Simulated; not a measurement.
**Is this TiTe structure a true minimum?**

Theory: DFT PBE, scalar-relativistic, plane waves, PAW. Settings: cutoff 420 eV, Γ-centred mesh 18×18×14 on the computed 2-atom cell, Gaussian smearing of 0.10 eV; no spin polarisation.

The cell below (2 atoms, Pm-3m (No. 221)) is relaxed within its symmetry. It is a trial structure, and others of TiTe can lie lower.

```xyz
2
Lattice="3.4275 0.0000 0.0000 0.0000 3.4275 0.0000 0.0000 0.0000 3.4266" Properties=species:S:1:pos:R:3 pbc="T T T"
Ti    1.7137    1.7137    1.7133
Te    0.0000    0.0000    0.0000
```

For the test a repeat of it with 8 atoms was strained at random by about 1.5 %, the atoms were moved at random (σ = 0.05 Å), and all was relaxed without symmetry on a coarse k mesh with 0.1 eV smearing.

For metals, differences of a few meV/atom aren't resolved. Spin–orbit coupling is left out.

(1) What happens?

## Answers

(1) It returns to Pm-3m (No. 221), within 1 meV/atom of the start's energy. So it is a local minimum, stable against the distortions that fit this cell and this draw; softer or longer ones aren't excluded.

Cost: 3 runs of about 10 core-minutes in all, on Arm Neoverse V2 (shared hosts).